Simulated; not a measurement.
Theory: DFT PBE, scalar-relativistic, plane waves, PAW. All cells share a 420 eV cutoff and Γ-centred k meshes spaced at most about 0.3 Å⁻¹ (about 0.25 or finer for metals, 2π included). No spin polarisation.

Each guess is relaxed in cell and atoms at zero pressure, on a coarse mesh first where it starts far from rest and then on a converged one. The steps can't lower the symmetry of the start, but it can rise. Energies are static (0 K, no zero-point motion).

Two unrelaxed guesses for Ta2Ru3:

A.

```yaml
crystal:
  lattice:
    - [2.75696, 0.00000, 0.00000]
    - [-1.37848, 2.38759, 0.00000]
    - [0.00000, 0.00000, 22.37123]
  atoms:
    - { symbol: Ta, position: [0.33333, 0.66667, 0.00000] }
    - { symbol: Ta, position: [0.66667, 0.33333, 0.10000] }
    - { symbol: Ta, position: [0.66667, 0.33333, 0.50000] }
    - { symbol: Ta, position: [0.66667, 0.33333, 0.90000] }
    - { symbol: Ru, position: [0.33333, 0.66667, 0.20000] }
    - { symbol: Ru, position: [0.33333, 0.66667, 0.40000] }
    - { symbol: Ru, position: [0.33333, 0.66667, 0.60000] }
    - { symbol: Ru, position: [0.33333, 0.66667, 0.80000] }
    - { symbol: Ru, position: [0.66667, 0.33333, 0.30000] }
    - { symbol: Ru, position: [0.66667, 0.33333, 0.70000] }
```

B.

```yaml
crystal:
  lattice:
    - [2.76493, 0.00000, 0.00000]
    - [-1.38247, 2.39450, 0.00000]
    - [0.00000, 0.00000, 22.24236]
  atoms:
    - { symbol: Ta, position: [0.33333, 0.66667, 0.35000] }
    - { symbol: Ta, position: [0.33333, 0.66667, 0.55000] }
    - { symbol: Ta, position: [0.66667, 0.33333, 0.45000] }
    - { symbol: Ta, position: [0.66667, 0.33333, 0.65000] }
    - { symbol: Ru, position: [0.33333, 0.66667, 0.95000] }
    - { symbol: Ru, position: [0.33333, 0.66667, 0.15000] }
    - { symbol: Ru, position: [0.33333, 0.66667, 0.75000] }
    - { symbol: Ru, position: [0.66667, 0.33333, 0.05000] }
    - { symbol: Ru, position: [0.66667, 0.33333, 0.25000] }
    - { symbol: Ru, position: [0.66667, 0.33333, 0.85000] }
```

Problem. Do they relax into the same structure? If not, which is lower?

Solution. No. A ends lower, by 28 meV/atom. A: P-6m2 at 14.7 Å³/atom → P-6m2 at 15.7 Å³/atom; B: P-3m1 at 14.7 Å³/atom → P-3m1 at 15.7 Å³/atom. Counting all near atoms (those within 1.25 times the shortest distance at each site; a plus sign parts nearer from farther groups; a slash parts the counts of unlike sites), the end of A and the end of B both have Ta 12/6+6, Ru 12. End of A. Conventional cell: a = 2.798 Å, c = 23.107 Å. Ta on a site of symmetry -6m2 has 6 Ta at 2.80 Å and 6 Ta at 3.09 Å; around Ta on a site of symmetry 3m lie 6 Ta at 2.80 Å, 3 Ru at 2.87 Å and 3 Ta at 3.09 Å; Ru on its first site is surrounded by 9 Ru at 2.64–2.80 Å and 3 Ta at 2.87 Å; 3 more sites not described. End of B. Conventional cell: a = 2.798 Å, c = 23.115 Å. Ta on its first site is surrounded by 6 Ta at 2.80 Å, 3 Ru at 2.85 Å and 3 Ta at 3.09 Å; Ta on its second site has 6 Ta at 2.80 Å and 6 Ta at 3.09 Å; Ru on its first site is surrounded by 12 Ru at 2.65–2.80 Å; 2 more sites not described.

Ends held by symmetry can be saddle points. Neither end is the lowest form computed: that has Ta and Ru ordered on hcp sites, space group P-6m2 (No. 187) and lies 58 meV/atom below the better end. Even the lowest of the cells shown lies +0.10 eV/atom against the elements. The k mesh leaves some 4 meV/atom of noise in the energy of each metallic cell. These runs have no spin–orbit coupling, which can matter for Ta. Some structure types and database cells were kept out of the candidates from the start, so a known form may be missing.
